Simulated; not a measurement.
**Calculated with an electronic-structure code: K2PtBr4, settings compared**

Run with:

```bash
dft run input.yaml --threads 1 --pin off --max-ram 2560MiB --backend cpu --events-out ev --progress --plain --runs-dir out
```

Input:

```yaml
crystal:
  lattice:
    - [7.497103, 0.0, 0.0]
    - [0.0, 7.497103, 0.0]
    - [0.0, 0.0, 4.36024]
  atoms:
    - { symbol: Br, position: [0.23323, 0.23323, 0.0] }
    - { symbol: Br, position: [0.76677, 0.23323, 0.0] }
    - { symbol: Br, position: [0.76677, 0.76677, 0.0] }
    - { symbol: Br, position: [0.23323, 0.76677, 0.0] }
    - { symbol: Pt, position: [0.0, 0.0, 0.0] }
    - { symbol: K, position: [0.5, 0.0, 0.5] }
    - { symbol: K, position: [0.0, 0.5, 0.5] }
  symmetry: { tolerance: 0.0003 }
kpoints:
  mp_grid: { grid: [3, 3, 4], shift: [0, 0, 0] }
magnetization:
  spin_polarized: false
scf:
  occupations: { method: fermi_dirac, width: 0.0235 }
hamiltonian:
  pseudopotentials: { kind: paw }
  xc: pbe
basis:
  ecutwfc: 420
output:
  forces: true
  stress: true
  eigenvalues: true
  write_density: true
  write_potential: true
  elf: true
  volumetric_format: npy
```

Origin of the cell: a known structure type with other elements, at an estimated volume, so it need not be a known compound.

Output of this run (shortened):

```
Pseudopotentials: kind: paw
Pseudopotential: Br, paw, valence charge 7, recommended cutoff 420 eV (normal), Br.paw
Pseudopotential: Pt, paw, valence charge 18, recommended cutoff 420 eV (normal), Pt.paw
Pseudopotential: K, paw, valence charge 9, recommended cutoff 420 eV (normal), K.paw
Functional definition: PBE
  exchange = pbe_x(kappa = kappa, mu = beta*pi^2/3)
  correlation = pbe_c(beta = beta)
Crystal: 7 atoms, lattice volume = 245.074 Å³
Basis set: ecut = 420 eV, 4839 PW (Γ), exchange–correlation on 108×108×60 points (8 copies of the dense FFT grid, shifted against one another)
Bands: 39, of which v1, the nominal top of the filled ones, is band 32 counted from 1 (31 counted from 0)
Symmetry: 16 space group operations
Space group: P4/mmm (ITA 123), of the structure as read, at distance tolerance 1.9e-3 Å
[… 7 lines left out …]
Initial density: superposition of atomic densities (neutral atoms: chi_scale 0, normalization atom), corrected by the library's trained network
Functional: x = pbe(κ = 0.804, μ = 0.219515), c = pbe(β = 0.066725)
SCF iter   1: F=—  HF=-26739.304294 eV  Δρ=7.37e-4  dr2=6.66e-4  defer=1
SCF iter   2: F=—  HF=-26739.308060 eV  Δρ=4.46e-4  dr2=4.39e-4  defer=17
SCF iter   3: F=—  HF=-26739.308487 eV  Δρ=2.14e-4  dr2=1.33e-4  defer=17
SCF iter   4: F=—  HF=-26739.308522 eV  Δρ=8.25e-5  dr2=1.61e-5  defer=17
SCF iter   5: F=—  HF=-26739.308249 eV  Δρ=4.09e-5  dr2=7.39e-6  defer=17
SCF iter   6: F=—  HF=-26739.308248 eV  Δρ=1.18e-5  dr2=6.06e-7  defer=17
SCF iter   7: F=-26739.308248 eV  HF=-26739.308248 eV  Δρ=1.10e-6  dr2=4.52e-9
WARN: The input density's exchange-correlation potential varies sharply where the density is thin. Do not read a vacuum level from v_tot or v_xc, or from such a field of the output density. O […]
SCF 1 converged in 7 iterations: F = -26739.308248 eV  dr2 = 4.52e-9
SCF converged after 7 iterations
Free energy (F): -26739.308248 eV
Harris-Foulkes:  -26739.308248 eV  (|F-HF|=4.09e-9)
Internal energy: -26739.308248 eV  (E = F + TS)
E sigma→0 (E₀):  -26739.308248 eV
Fermi energy:    3.751130 eV
--- Per-component energies (eV) ---
  E_band       = -762.341713
  E_kinetic    = 1679.531127
  E_local      = -6391.026726  (includes V_loc(G=0)·N_el)
  E_nonlocal   = 506.982074
  E_hartree    = 2440.515764
  E_xc         = -1589.267125
  E_vxc        = -1045.638691  (∫ρ·V_xc dr)
  E_paw        = -20004.836807  (= ΣΔE_a)
  E_vpaw       = -393.219269  (= ΣTr[D̂ρ^β])
  E_aug_tail   = 0.000196  (compensation charges beyond the density's cutoff)
  E_ewald      = -3381.206752
  E_smearing   = -0.000000  (= −TS)
  Σ components = -26739.308248   (vs F -26739.308248, Δ=0.00e0)
--- Forces (eV/Å), atoms counted from 1 ---
  atom   1  Br    -0.054314    -0.054314     0.000000
  atom   2  Br     0.054314    -0.054314     0.000000
  atom   3  Br     0.054314     0.054314    -0.000000
  atom   4  Br    -0.054314     0.054314    -0.000000
  atom   5  Pt    -0.000000     0.000000     0.000000
  atom   6  K      0.000000    -0.000000    -0.000000
  atom   7  K      0.000000    -0.000000     0.000000
  max |Σ_I F_I| component: 3.47e-17 eV/Å
--- Stress (GPa, compression-positive) ---
       -0.058592       0.000000       0.000000
        0.000000      -0.058592       0.000000
        0.000000       0.000000       0.522717
  P = ⅓ Tr σ = 0.1352 GPa (1.352 kbar)
```

The same input was run again with these changes:

1. `scf.initial_density.chi_scale` default → 0.0; `hamiltonian.pseudopotentials` { kind: paw } → { kind: nc }
2. `hamiltonian.xc` pbe → revpbe
3. `scf.n_extra_bands` default → 16
4. `hamiltonian.hubbard` default → { sites: [{ species: Pt, l: d, u_eff: 6.0 }], double_counting: fll }

```json
{"run": "base", "end": "converged", "SCF iterations": "7", "P (GPa)": "0.14", "max force component (eV/Å)": "0.054", "moment (μB)": "–", "ΔE(σ→0) (meV/atom)": "0"}
{"run": "1", "end": "converged", "SCF iterations": "9", "P (GPa)": "0.41", "max force component (eV/Å)": "0.042", "moment (μB)": "–", "ΔE(σ→0) (meV/atom)": "–"}
{"run": "2", "end": "converged", "SCF iterations": "7", "P (GPa)": "1.30", "max force component (eV/Å)": "0.018", "moment (μB)": "–", "ΔE(σ→0) (meV/atom)": "–"}
{"run": "3", "end": "converged", "SCF iterations": "7", "P (GPa)": "0.14", "max force component (eV/Å)": "0.054", "moment (μB)": "–", "ΔE(σ→0) (meV/atom)": "0.00"}
{"run": "4", "end": "converged", "SCF iterations": "9", "P (GPa)": "0.47", "max force component (eV/Å)": "0.058", "moment (μB)": "–", "ΔE(σ→0) (meV/atom)": "–"}
```

Energies are compared only where functional, datasets, charge and starting cell are the same.

Caveats of the base run: no spin-orbit coupling, though heavy elements are present; the exchange-correlation potential is rough where the density is thin.

Run 1: the cutoff lies below the datasets' advice.
Run 2: forces of this functional can be a tenth off on datasets made under PBE.

The base run ran for 7 s on 1 thread of Arm Neoverse V1, on a shared host, peak memory 0.43 GiB, from the program's own first density.
